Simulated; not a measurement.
# NbGeSb (P4/nmm): equation of state with a fit from a Python script

Wanted for NbGeSb (P4/nmm): an equation of state with a fit.

Program: the Python package of the program. Level of theory: DFT PBEsol, plane waves, PAW. These are calculated values, not measurements.

## 1. Starting point

The structure is tetragonal, space group P4/nmm (No. 129). Conventional cell: a = 3.735 Å, b = 3.735 Å, c = 8.258 Å, α = 90.00°, β = 90.00°, γ = 90.00°. Nb (site symmetry 4mm) has 4 Ge at 2.75 Å and 5 Sb at 2.89 to 3.04 Å as nearest neighbours. Ge (site symmetry -4m2) has 4 Ge at 2.64 Å and 4 Nb at 2.75 Å as nearest neighbours. Around Sb (site symmetry 4mm) lie 5 Nb at 2.89 to 3.04 Å and 4 Sb at 3.24 Å.

No structure file is read: the coordinates are typed or built in the script.

## 2. The code

File nbgesb_eos.py:

```python
"""Equation of state of NbGeSb."""

from dataclasses import dataclass

import dft as az
import numpy as np
from pymatgen.analysis.eos import EOS


@dataclass(frozen=True)
class Settings:
    smearing_width: float = 0.15
    xc: str = "PBEsol"
    cutoff: int = 500
    kgrid: tuple[int, ...] = (6, 6, 3)


opts = Settings()

vectors0 = np.array([
    [3.735311, 0.0, 0.0],
    [0.0, 3.735311, 0.0],
    [0.0, 0.0, 8.258005],
])
sites = [
    ("Nb", (0.0, 0.5, 0.754865)),
    ("Nb", (0.5, 0.0, 0.245135)),
    ("Ge", (0.0, 0.0, 0.0)),
    ("Ge", (0.5, 0.5, 0.0)),
    ("Sb", (0.0, 0.5, 0.386422)),
    ("Sb", (0.5, 0.0, 0.613578)),
]


def on_lattice(cell):
    crystal = az.Crystal(lattice=az.Lattice.of(cell))
    for symbol, position in sites:
        crystal = crystal.atom(symbol, position)
    return crystal

# scale the volume, keep shape and fractions
volumes, energies, pressures = [], [], []
for scale in np.linspace(0.95, 1.07, 5):
    cell = vectors0 * scale ** (1 / 3)
    setup = on_lattice(cell).calculation()
    setup = setup.occupations(az.OccupationsMethod.GAUSSIAN, width=opts.smearing_width).functional(opts.xc)
    setup = setup.basis(opts.cutoff)
    setup = setup.kpoints(*opts.kgrid).stress()
    summary = setup.run(threads=1).report
    volumes.append(abs(np.linalg.det(cell)) / len(sites))
    energies.append(summary["free_energy_ev"] / len(sites))
    pressures.append(np.trace(summary["stress_gpa"]) / 3)
    print(f"V = {volumes[-1]:8.4f} A^3/atom  F = {energies[-1]:.5f} eV/atom  P = {pressures[-1]:8.3f} GPa")

for form in ["pourier_tarantola", "vinet"]:
    fit = EOS(eos_name=form).fit(volumes, energies)
    print(f"{form:18s} V0 {fit.v0:8.4f} A^3/atom  B0 {fit.b0_GPa:7.1f} GPa  B1 {fit.b1:5.2f}")
```

## 3. What the engine is handed

The package turns the script's settings into the engine's input (first run):

```yaml
crystal:
  lattice:
    - [3.6719884110510157, 0.0, 0.0]
    - [0.0, 3.6719884110510157, 0.0]
    - [0.0, 0.0, 8.118011768873153]
  atoms:
    - { symbol: Nb, position: [0.0, 0.5, 0.754865] }
    - { symbol: Nb, position: [0.5, 0.0, 0.245135] }
    - { symbol: Ge, position: [0.0, 0.0, 0.0] }
    - { symbol: Ge, position: [0.5, 0.5, 0.0] }
    - { symbol: Sb, position: [0.0, 0.5, 0.386422] }
    - { symbol: Sb, position: [0.5, 0.0, 0.613578] }
basis:
  ecutwfc: 500.0
kpoints:
  mp_grid:
    grid: [6, 6, 3]
hamiltonian:
  xc: pbesol
scf:
  occupations:
    method: gaussian
    width: 0.15
output:
  stress: true
```

## 4. The run

Launch:

```bash
$ python nbgesb_eos.py
```

Output:

```text
V =  18.2432 A^3/atom  F = -5052.75937 eV/atom  P =    3.463 GPa
V =  18.8193 A^3/atom  F = -5052.76367 eV/atom  P =   -0.946 GPa
V =  19.3954 A^3/atom  F = -5052.75342 eV/atom  P =   -4.641 GPa
V =  19.9715 A^3/atom  F = -5052.73101 eV/atom  P =   -7.735 GPa
V =  20.5476 A^3/atom  F = -5052.69840 eV/atom  P =  -10.330 GPa
pourier_tarantola  V0  18.6873 A^3/atom  B0   135.9 GPa  B1  4.54
vinet              V0  18.6871 A^3/atom  B0   136.1 GPa  B1  4.67
```

It took 45 s on 1 thread of Arm Neoverse V1, shared host; peak memory 0.61 GiB.

## 5. Inputs of later runs

The engine's inputs for some of the other runs:

Run 2, against run 1:

```diff
@@ -3,3 +3,3 @@
-    - [3.6719884110510157, 0.0, 0.0]
-    - [0.0, 3.6719884110510157, 0.0]
-    - [0.0, 0.0, 8.118011768873153]
+    - [3.7102410432853543, 0.0, 0.0]
+    - [0.0, 3.7102410432853543, 0.0]
+    - [0.0, 0.0, 8.202580477677943]
```

Run 4, against run 1:

```diff
@@ -3,3 +3,3 @@
-    - [3.6719884110510157, 0.0, 0.0]
-    - [0.0, 3.6719884110510157, 0.0]
-    - [0.0, 0.0, 8.118011768873153]
+    - [3.78446546584295, 0.0, 0.0]
+    - [0.0, 3.78446546584295, 0.0]
+    - [0.0, 0.0, 8.366675422544043]
```

Run 5, against run 1:

```diff
@@ -3,3 +3,3 @@
-    - [3.6719884110510157, 0.0, 0.0]
-    - [0.0, 3.6719884110510157, 0.0]
-    - [0.0, 0.0, 8.118011768873153]
+    - [3.820510163446593, 0.0, 0.0]
+    - [0.0, 3.820510163446593, 0.0]
+    - [0.0, 0.0, 8.446362841619557]
```

## 6. The engine's runs

From the records of these 5 runs:

```
run  volume (Å³/atom)  energy from run 2 (meV/atom)  pressure (GPa)  SCF cycles  CPU time (s)
  1            18.243                          4.30            3.46           7           7.7
  2            18.819                          0.00           -0.95           7           8.1
  3            19.395                         10.24           -4.64           8           8.5
  4            19.972                         32.65           -7.74           8           8.8
  5            20.548                         65.27          -10.33           8           8.9
```

Energies are free energies F = E - TS of the smeared occupations. 

## 7. What came out

| quantity | value |
| --- | --- |
| runs compared | 5 |
| range of energy | 65.27 meV/atom |
| lowest point, volume (Å³/atom) | 18.819 |
| equilibrium volume (fit) | 18.69 Å³/atom |
| bulk modulus (fit) | 136 GPa |

**Reading.** A third-order Birch-Murnaghan fit through the 5 points (the script's own form differs a little) has its minimum at 18.69 Å³ an atom, 2.7 % below the typed cell, with a bulk modulus of 136 GPa and dB/dP = 4.7. From that minimum the energy rises by 4.7 meV an atom on the compressed side and 65.7 meV on the expanded side. The window is off centre, so dB/dP is rough. Notes:
- The run is spin-unpolarised.
- Shape and fractional positions are held along the curve, so the bulk modulus is an upper value where they are free to relax.
- For a metal this k-point mesh is coarse: on a finer one energies can move by several to tens of meV an atom and pressures by half a GPa or more, differences at one mesh by less.
- Pressure is positive in compression.
- This cell is a computed structure, which may not be the phase found in nature.
